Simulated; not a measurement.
The calculation used DFT PBE, scalar-relativistic, plane waves, PAW. All cells share a 420 eV cutoff and Γ-centred k meshes spaced about 0.3 Å⁻¹ or finer (0.25 for metals, 2π included). No spin polarisation.

Temperature and zero-point effects are left out.

Two forms of Al3Si2F were relaxed alike.

1.

```xyz
6
Lattice="-1.4363 2.5274 6.5605 1.4363 -2.5274 6.5605 1.4363 2.5274 -6.5605" Properties=species:S:1:pos:R:3 pbc="T T T"
Al    0.0000    2.5274    4.4397
Al    1.4363    0.0000    2.1208
Al    0.0000    2.5274    0.0000
Si    0.0000    0.0000    8.6854
Si    0.0000    0.0000    4.4356
F     0.0000    0.0000    0.0000
```

2.

```xyz
6
Lattice="-2.1208 2.1208 6.0341 2.1208 -2.1208 6.0341 2.1208 2.1208 -6.0341" Properties=species:S:1:pos:R:3 pbc="T T T"
Al    0.0000    2.1208    3.0170
Al    2.1208    0.0000    5.7414
Al    2.1208    0.0000    0.2927
Si    0.0000    0.0000    7.6783
Si    0.0000    0.0000    4.3899
F     0.0000    0.0000    0.0000
```

Task: Which form is favoured at zero pressure, and by what margin per atom?

Result: Cell 2 is lower, by 45 meV/atom. Cell 1 has space group Immm (No. 71), 15.9 Å³/atom and no gap on its mesh; cell 2 has space group I-4m2 (No. 119), 18.1 Å³/atom and no gap. Counting Al or Si atoms around F (for each partner element, those within 1.25 times its shortest distance or 1.15 times the sum of covalent radii, where it is the nearest in units of that sum or under 1.3; the shortest distance is added where it is long for a bond), cell 1 has F 6 from 2.5 Å and cell 2 has F 4 from 2.1 Å. The lower one is the more open, so pressure narrows the difference. In cell 1, Al on a site of symmetry mm2 has 2 Si at 2.53 Å, 2 F at 2.56 Å, 2 Si at 2.72 Å and 2 Al at 2.87 Å; Si has 4 Al at 2.53–2.56 Å, 2 Al at 2.72 Å and 2 Si at 2.87 Å; around F lie 6 Al at 2.53–2.56 Å and 2 F at 2.87 Å (long contacts); 1 more site not described. In cell 2, Al on a site of symmetry -4m2 is surrounded by 4 Si at 2.53 Å; around Si lie 4 Al at 2.51–2.53 Å and 2 Al at 2.87 Å; around F lie 4 Al at 2.14 Å; 1 more site not described. Both come from trial cells of a structure search, whose lowest cell (C2/c, 18.9 Å³/atom) lies 136 meV/atom below the lower of the two.

The zero gap of I-4m2 may come from the functional, which often closes small gaps. Trial moments fell under 0.15 μB along the way in Immm and I-4m2; another start might hold them. Cells relaxed within their symmetry can be saddle points. Some candidate types were left out of the draw beforehand, so a known form may be missing.

Wall times, where recorded: PBE single point (4 runs, 6 atoms), 6 to 6.9 s each; PBE cell relaxation (3 runs, 6 to 12 atoms), 32 s to 2.6 min each. They ran on one thread of AMD EPYC 9R45 (Zen 5). Launch command: `dft run input.yaml --threads 1 --pin off --max-ram 2560MiB --backend cpu --events-out ev --progress --plain --runs-dir out`. This isn't a like-for-like benchmark. The hosts were shared with other jobs. The program was a development build.
